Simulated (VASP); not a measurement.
**MgTe (strained wurtzite), PBE single-point calculation: VASP's output and the unnamed code's**

POSCAR

```
Mg Te
 1.0000000000000000
     4.5776356483000002   -0.0114440891000000    0.0000000000000000
    -2.2987286960000000    3.9700708052000002    0.0000000000000000
     0.0000000000000000    0.0000000000000000    7.4550892570000000
 Mg  Te
   2   2
Cartesian
 -0.0072113984239665  2.6428748909313398 -0.0045539294587686
  2.2861183507239664  1.3157518251686595  3.7229906990412314
 -0.0006364035756689  2.6429393235936511  2.8002124008337699
  2.2795433558756693  1.3156873925063486  6.5277570293337694
```

VASP ran with the recommended PBE PAW datasets (16 valence electrons in the cell).

From OUTCAR

```
k-points           NKPTS =     60   k-points in BZ     NKDIM =     60   number of bands    NBANDS=     16

   NELECT =      16.0000    total number of electrons

   dimension x,y,z NGX =    36 NGY =   36 NGZ =   56
   dimension x,y,z NGXF=    72 NGYF=   72 NGZF=  112

  energy-cutoff  :      520.00
  volume of cell :      135.29
      direct lattice vectors                 reciprocal lattice vectors
     4.577635648 -0.011444089  0.000000000     0.218770062  0.126671045  0.000000000
    -2.298728696  3.970070805  0.000000000     0.000630625  0.252249817  0.000000000
     0.000000000  0.000000000  7.455089257     0.000000000  0.000000000  0.134136556

 k-points in reciprocal lattice and weights: KPOINTS created by Atomic Simulation Env
   0.00000000  0.00000000  0.00000000       0.007
   0.16666667  0.00000000  0.00000000       0.014
   0.33333333  0.00000000  0.00000000       0.014
   0.50000000 -0.00000000  0.00000000       0.007
   0.00000000  0.16666667  0.00000000       0.014
   0.16666667  0.16666667  0.00000000       0.014
   0.33333333  0.16666667  0.00000000       0.014
   0.50000000  0.16666667  0.00000000       0.014
   ...

 E-fermi :   2.3004

 k-point     1 :       0.0000    0.0000    0.0000
  band No.  band energies     occupation
      1      -8.3176      2.00000
      2      -7.7215      2.00000
      3      -1.3449      2.00000
      4       1.3850      2.00000
      5       1.4147      2.00000
      6       1.8690      2.00000
      7       1.8815      2.00000
      8       1.8882      2.00000
      9       4.3333      0.00000
     10       4.8564      0.00000
     11       7.1380      0.00000
     12       7.1781      0.00000
     13       7.5146      0.00000
     14       8.1098      0.00000
     15       8.1302      0.00000
     16       9.0944      0.00000

 k-point     2 :       0.1667    0.0000    0.0000
  band No.  band energies     occupation
      1      -8.2020      2.00000
      2      -7.6585      2.00000
      3      -1.1754      2.00000
      4       0.5654      2.00000
      5       0.9561      2.00000
      6       1.1566      2.00000
      7       1.7546      2.00000
      8       1.7654      2.00000
      9       5.2336      0.00000
     10       5.5707      0.00000
     11       6.9034      0.00000
     12       7.4584      0.00000
     13       7.4968      0.00000
     14       8.0809      0.00000
     15       8.1868      0.00000
     16       8.6652      0.00000

 k-point     3 :       0.3333    0.0000    0.0000
  band No.  band energies     occupation
      1      -7.9257      2.00000
      2      -7.5475      2.00000
      3      -0.9143      2.00000
      4      -0.3943      2.00000
      5      -0.1502      2.00000
      6       0.7996      2.00000
      7       1.3269      2.00000
      8       1.5369      2.00000
      9       5.2756      0.00000
     10       5.7941      0.00000
     11       6.4678      0.00000
     12       7.4974      0.00000
     13       7.7499      0.00000
     14       8.6917      0.00000
     15       8.8479      0.00000
     16       9.7330      0.00000

 k-point     4 :       0.5000   -0.0000    0.0000
  band No.  band energies     occupation
      1      -7.7358      2.00000
      2      -7.5261      2.00000
      3      -1.1730      2.00000
      4      -0.7089      2.00000
      5      -0.0630      2.00000
      6       0.6507      2.00000
      7       0.9025      2.00000
      8       1.4262      2.00000
      9       5.0342      0.00000
     10       5.7288      0.00000
     11       6.1286      0.00000
     12       7.3515      0.00000
     13       8.5297      0.00000
     14       8.5556      0.00000
     15       9.0285      0.00000
     16      10.2706      0.00000

 k-point     5 :       0.0000    0.1667    0.0000
  band No.  band energies     occupation
      1      -8.2026      2.00000
      2      -7.6593      2.00000
      3      -1.1763      2.00000
      4       0.5563      2.00000
      5       0.9487      2.00000
      6       1.1712      2.00000
      7       1.7529      2.00000
      8       1.7762      2.00000
      9       5.2367      0.00000
     10       5.5803      0.00000
     11       6.8886      0.00000
     12       7.4586      0.00000
     13       7.5111      0.00000
     14       8.0764      0.00000
     15       8.1786      0.00000
     16       8.6792      0.00000

 k-point     6 :       0.1667    0.1667    0.0000
  band No.  band energies     occupation
      1      -8.0039      2.00000
      2      -7.5715      2.00000
      3      -0.9086      2.00000
      4      -0.0434      2.00000
      5      -0.0330      2.00000
      6       0.7817      2.00000
      7       1.3759      2.00000
      8       1.4818      2.00000
      9       6.0998      0.00000
     10       6.3009      0.00000
     11       6.6233      0.00000
     12       6.7509      0.00000
     13       7.5092      0.00000
     14       7.9525      0.00000
     15       8.5005      0.00000
     16       9.1251      0.00000

 ...

  Total        0.5759105      0.5767526      0.5560015      0.0498930      0.0000000      0.0000000
  in kB        6.8202828      6.8302552      6.5845084      0.5908632      0.0000000      0.0000000
  external PRESSURE =       6.7450155 kB  Pullay stress =       0.0000000 kB

 POSITION                                       TOTAL-FORCE (eV/Angst)
 -----------------------------------------------------------------------------------
     -0.00721      2.64287      7.45054         0.000224      0.000034     -0.001640
      2.28612      1.31575      3.72299        -0.000224     -0.000034     -0.001640
     -0.00064      2.64294      2.80021         0.000581     -0.000022      0.001640
      2.27954      1.31569      6.52776        -0.000581      0.000022      0.001640
 -----------------------------------------------------------------------------------
    total drift:                               -0.000000     -0.000000      0.000412

  FREE ENERGIE OF THE ION-ELECTRON SYSTEM (eV)
  ---------------------------------------------------
  free  energy   TOTEN  =       -12.8049912450 eV

  energy  without entropy=      -12.8049912450  energy(sigma->0) =      -12.80499125
```

Each program uses its own PAW datasets. VASP's cell holds 16 valence electrons and the unnamed code's 52. The unnamed code's stress includes a Pulay correction; VASP's doesn't.

**Question.** What does the unnamed code give for the same cell and level of theory?

**Answer.** gap between bands v and c 2.45 eV; least direct gap 2.45 eV; pressure 0.7 GPa.

The unnamed code printed

```
SCF 1 converged in 6 iterations: F = -17811.044292 eV  dr2 = 8.34e-8
  greatest PAW one-centre occupation: 1.000 electrons in one spin orbital (limit 2), on the Mg atom at site 1 (counted from 0), in its partial waves of l = 0
NSCF: frozen V_eff on 6 k-points
SCF converged after 6 iterations
Free energy (F): -17811.044292 eV
Harris-Foulkes:  -17811.044293 eV  (|F-HF|=3.67e-8)
Internal energy: -17811.044292 eV  (E = F + TS)
E sigma→0 (E₀):  -17811.044292 eV
Fermi energy:    5.546991 eV
--- Per-component energies (eV) ---
  E_band       = -1337.240611
  E_kinetic    = 512.671883
  E_local      = -6637.263454  (includes V_loc(G=0)·N_el)
  E_nonlocal   = -428.226321
  E_hartree    = 3159.159190
  E_xc         = -306.451376
  E_vxc        = -282.985298  (∫ρ·V_xc dr)
  E_paw        = -9911.607613  (= ΣΔE_a)
  E_vpaw       = -819.779186  (= ΣTr[D̂ρ^β])
  E_aug_tail   = -0.000359  (compensation charges beyond the density's cutoff)
  E_ewald      = -4199.326242
  E_smearing   = -0.000000  (= −TS)
  E_closure    = -0.000000  (closes the sum)
  Σ components = -17811.044292   (vs F -17811.044292, Δ=0.00e0)
--- Forces (eV/Å), atoms counted from 1 ---
  atom   1  Mg     0.00011050    -0.00000195    -0.00208666
  atom   2  Mg    -0.00011050     0.00000195    -0.00208666
  atom   3  Te     0.00051587    -0.00000176     0.00203917
  atom   4  Te    -0.00051587     0.00000176     0.00203917
  max |Σ_I F_I| component: 9.50e-5 eV/Å
--- Stress (GPa, compression-positive) ---
        0.696211       0.058690       0.000000
        0.058690       0.697214       0.000000
        0.000000       0.000000       0.669041
  P = ⅓ Tr σ = 0.6875 GPa (6.875 kbar)
--- Band table (eV; the first three rows and the last of 60) ---
  k-point 0: bands = ["-70.8067", "-70.8067", "-37.5618", "-37.5617", "-37.5610", "-37.5610", "-37.5605", "-37.5605", "-30.7825", "-30.7823", "-30.7816", "-30.7815", "-30.7814", "-30.7813", "-30.7742", "-30.7739", "-30.7737", "-30.7733", "-5.8981", "-5.3023", "1.0881", "3.8115", "3.8412", "4.2926", "4.3051", "4.3117", "6.7665", "7.2949", "9.5850", "9.6254", "9.9642"]
  k-point 1: bands = ["-70.8067", "-70.8067", "-37.5618", "-37.5617", "-37.5610", "-37.5610", "-37.5605", "-37.5605", "-30.7825", "-30.7823", "-30.7816", "-30.7815", "-30.7814", "-30.7813", "-30.7742", "-30.7739", "-30.7736", "-30.7733", "-5.8224", "-5.4036", "1.4234", "3.5192", "3.8756", "3.9041", "4.2151", "4.2362", "7.4464", "7.4613", "9.6208", "9.6573", "9.7267"]
  k-point 2: bands = ["-70.8067", "-70.8067", "-37.5618", "-37.5618", "-37.5610", "-37.5610", "-37.5605", "-37.5605", "-30.7824", "-30.7824", "-30.7815", "-30.7815", "-30.7813", "-30.7813", "-30.7741", "-30.7741", "-30.7735", "-30.7735", "-5.6255", "-5.6255", "2.3220", "2.3220", "4.0387", "4.0387", "4.0639", "4.0639", "7.7684", "7.7684", "9.8451", "9.8451", "9.8747"]
  k-point 59: bands = ["-70.8067", "-70.8067", "-37.5618", "-37.5618", "-37.5610", "-37.5610", "-37.5605", "-37.5605", "-30.7823", "-30.7823", "-30.7816", "-30.7816", "-30.7811", "-30.7811", "-30.7741", "-30.7741", "-30.7733", "-30.7733", "-5.2168", "-5.2168", "1.1680", "1.1680", "3.4267", "3.4267", "3.4584", "3.4584", "7.5476", "7.5476", "8.5913", "8.5913", "11.3869"]
```

Cost: the PBE single point behind this (4 atoms in its input) took 1.9 min of wall time on one MPI rank of Intel Xeon Platinum 8488C. Command: `mpirun -np 1 vasp_std`. The host was shared with other jobs.
